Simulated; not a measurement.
The calculation used DFT PBE, scalar-relativistic, plane waves, PAW. Settings: cutoff 420 eV, Γ-centred meshes spaced at most about 0.3 Å⁻¹, and about 0.25 Å⁻¹ or finer for metals (2π included), Gaussian smearing. No spin polarisation.

All energies are static (0 K, no zero-point motion).

**Question.** Order these relaxed structures of NbTe₇ by energy, lowest first, with the energy over the lowest of them.
A.

```
CELL_PARAMETERS angstrom
4.90514 2.83198 3.50094
-4.90514 2.83198 3.50094
0.00000 -5.66397 3.50094
ATOMIC_POSITIONS crystal
Nb 0.81193 0.81193 0.81193
Te 0.49167 0.76959 0.09466
Te 0.09466 0.49167 0.76959
Te 0.76959 0.09466 0.49167
Te 0.09466 0.76959 0.49167
Te 0.76959 0.49167 0.09466
Te 0.49167 0.09466 0.76959
Te 0.06015 0.06015 0.06015
```

B.

```
CELL_PARAMETERS angstrom
9.63760 0.00000 0.00000
-4.81880 8.34641 0.00000
0.00000 0.00000 5.38377
ATOMIC_POSITIONS crystal
Nb 0.00000 0.00000 0.00000
Te 0.70001 0.00000 0.00000
Te 0.00000 0.70001 0.00000
Te 0.29999 0.29999 0.00000
Te 0.29999 0.00000 0.00000
Te 0.00000 0.29999 0.00000
Te 0.70001 0.70001 0.00000
Te 0.00000 0.00000 0.50000
```

**Answer.** A (0 meV/atom), B (101 meV/atom). Forms: A R3m; B P6/mmm. Counting Te atoms around Nb (those within 1.25 times the shortest such distance or 1.15 times the sum of covalent radii, 1.27 where that leaves under three; a plus sign parts nearer from farther groups): A has Nb 1+6; B has Nb 8. A holds Te–Te pairs (shortest 2.73 Å); B holds Te–Te units of three or more atoms (shortest 2.89 Å). Both come from invented guesses. Even the lowest of the cells shown lies +0.07 eV/atom against the elements.

Weakly bound directions are ill-defined at this level, which has no dispersion term (R3m, P6/mmm), and this can change margins and order among such cells. Spin–orbit coupling, which can matter for Te, is left out. Cells relaxed within their symmetry can be saddle points. Some types were kept out of the candidates beforehand, so the set may lack a known form.
